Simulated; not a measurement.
Level of theory: DFT PBE, scalar-relativistic, plane waves, PAW. Cutoff 420 eV, Γ-centred meshes of about 0.25 Å⁻¹ or finer for metals and 0.3 Å⁻¹ for insulators (2π included), Gaussian smearing. No spin polarisation.

Temperature and zero-point effects are left out.

Compare these two cells of SbSe5, each relaxed at this level.

A. Space group R-3m (No. 166), trigonal, a = 7.491 Å, c = 10.886 Å. Around Sb lie 6 Se at 2.82 Å and 2 Se at 3.31 Å; Se on a site of symmetry 2/m is surrounded by 2 Se at 2.63 Å and 2 Sb at 2.82 Å; Se on a site of symmetry 3m is surrounded by 3 Se at 2.63 Å and 1 Sb at 3.31 Å.

B. Space group Immm (No. 71), orthorhombic, a = 5.463 Å, b = 7.578 Å, c = 8.355 Å. Sb has 6 Se at 2.73–2.80 Å; Se on a site of symmetry m is surrounded by 3 Se at 2.74–2.85 Å and 1 Sb at 2.80 Å; Se on a site of symmetry mmm has 2 Sb at 2.73 Å and 4 Se at 2.85 Å.

Task: Which would you expect to be lower, and how large is the difference?

Result: A is lower, by 57 meV/atom. A has space group R-3m (No. 166), 29.4 Å³/atom and no gap on its mesh; B has space group Immm (No. 71), 28.8 Å³/atom and no gap. Counting Se atoms around Sb (those within 1.25 times the shortest such distance or 1.15 times the sum of covalent radii; a plus sign parts nearer from farther groups), A has Sb 6+2 and B has Sb 6. A holds Se–Se nets (shortest 2.63 Å); in B the shortest Se–Se distance is 2.74 Å, near bonding range too. Even the lower one lies +0.11 eV/atom against the reference forms of the elements (uncorrected), so neither is stable at this level. Both come from trial cells of a structure search, whose lowest cell (P-3m1, 28.1 Å³/atom) lies 94 meV/atom below the lower of the two.

These runs have no spin–orbit coupling, which can matter for Sb. In R-3m, Immm an odd number of electrons in the primitive cell allows no gap without spin; a larger cell or a magnetic state could open one. Cells relaxed within their symmetry can be saddle points. Some structure types and database cells were kept out of the candidates from the start, so a known form may be missing.

The preference for A probably comes from the selenium sublattice rather than from antimony. B is denser and has the shorter Sb–Se contacts, yet it lies higher. Its Se–Se contacts are stretched to 2.74 Å and beyond, while those in A close to 2.63 Å and should overlap better. Even these are well beyond a normal two-electron Se–Se bond, so both cells are best read as having delocalised, electron-deficient or multicentre p bonding. Selenium normally favours two short covalent bonds, as in its chains and rings, and the symmetric environments here frustrate that pattern. This suggests why both cells are costly relative to the elements.

The ordering therefore ranks two unfavourable arrangements and does not identify a ground state. Even the lowest cell of the search would remain slightly above the elements. Since Sb2Se3 is a well-known stable semiconductor, a mixture of it with selenium is the more demanding reference for this selenium-rich composition, and that comparison isn't made here.

Run times: 3 of the runs behind this (PBE cell relaxation; inputs of 6 atoms) took 59 s to 5 min of wall time each, on one thread of AMD EPYC 7R43 (Zen 3). Launch command: `dft run input.yaml --threads 1 --pin off --max-ram 2560MiB --backend cpu --events-out ev --progress --plain --runs-dir out`. The hosts were shared, so the times are rough. The program was a development build.
